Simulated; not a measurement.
Computed with an electronic-structure code, DFT PBE, scalar-relativistic, plane waves, PAW. Settings: cutoff 420 eV, Γ-centred meshes spaced at most about 0.3 Å⁻¹ (2π included), Gaussian smearing. No spin polarisation.

Temperature and zero-point effects are left out.

Compare these two cells of HfSn₃Se₈, each relaxed at this level.

A.

Space group P-3m1 (No. 164). a = 3.847 Å, b = 3.847 Å, c = 28.023 Å, α = 90.00°, β = 90.00°, γ = 120.00°
| atom | site | symmetry | x | y | z |
| --- | --- | --- | --- | --- | --- |
| Hf | 1b | -3m. | 0.0000 | 0.0000 | 0.5000 |
| Sn | 1a | -3m. | 0.0000 | 0.0000 | 0.0000 |
| Sn | 2c | 3m. | 0.0000 | 0.0000 | 0.2500 |
| Se | 2d | 3m. | 0.6667 | 0.3333 | 0.1928 |
| Se | 2d | 3m. | 0.6667 | 0.3333 | 0.4449 |
| Se | 2d | 3m. | 0.6667 | 0.3333 | 0.6927 |
| Se | 2d | 3m. | 0.6667 | 0.3333 | 0.9428 |

B.

Space group P-3m1 (No. 164). a = 7.713 Å, b = 7.713 Å, c = 6.987 Å, α = 90.00°, β = 90.00°, γ = 120.00°
```json
{"atom": "Hf", "site": "1a", "symmetry": "-3m.", "x": "0.0000", "y": "0.0000", "z": "0.0000"}
{"atom": "Sn", "site": "3e", "symmetry": ".2/m.", "x": "0.5000", "y": "0.5000", "z": "0.0000"}
{"atom": "Se", "site": "6i", "symmetry": ".m.", "x": "0.8361", "y": "0.6721", "z": "0.7710"}
{"atom": "Se", "site": "2d", "symmetry": "3m.", "x": "0.3333", "y": "0.6667", "z": "0.7736"}
```

Task: Which arrangement of the elements on these sites is preferred, and by what margin?

Result: A is lower, by 40 meV/atom. The two share one framework of sites and differ in which element sits where. A has Hf and Sn ordered on cadmium iodide sites, space group P-3m1 (No. 164), 29.9 Å³/atom and a gap of 0.45 eV on its mesh; B has Hf and Sn ordered on cadmium iodide sites, space group P-3m1 (No. 164), 30.0 Å³/atom and a gap of 0.27 eV. Counting Se atoms around Hf and Sn (those within 1.25 times the shortest such distance or 1.15 times the sum of covalent radii, 1.27 where that leaves under three), A and B both have Hf 6, Sn 6. In A, Hf is surrounded by 6 Se at 2.70 Å; Sn on a site of symmetry -3m has 6 Se at 2.74 Å; Se on its first site has 3 Sn at 2.74 Å; 4 more sites not described. In B, Hf is surrounded by 6 Se at 2.71 Å; Sn is surrounded by 6 Se at 2.73–2.76 Å; around Se on a site of symmetry m lie 1 Hf at 2.71 Å and 2 Sn at 2.76 Å; 1 more site not described. Both come from invented guesses. Shaken at random and relaxed again, A came back. Shaken at random and relaxed again, B came back.

Weakly bound directions are ill-defined at this level, which has no dispersion term (P-3m1 at 29.9 Å³/atom, P-3m1 at 30.0 Å³/atom), and this can change margins and order among such cells. These runs have no spin–orbit coupling, which can matter for Hf. Kohn–Sham gaps at this level usually fall short of measured ones.
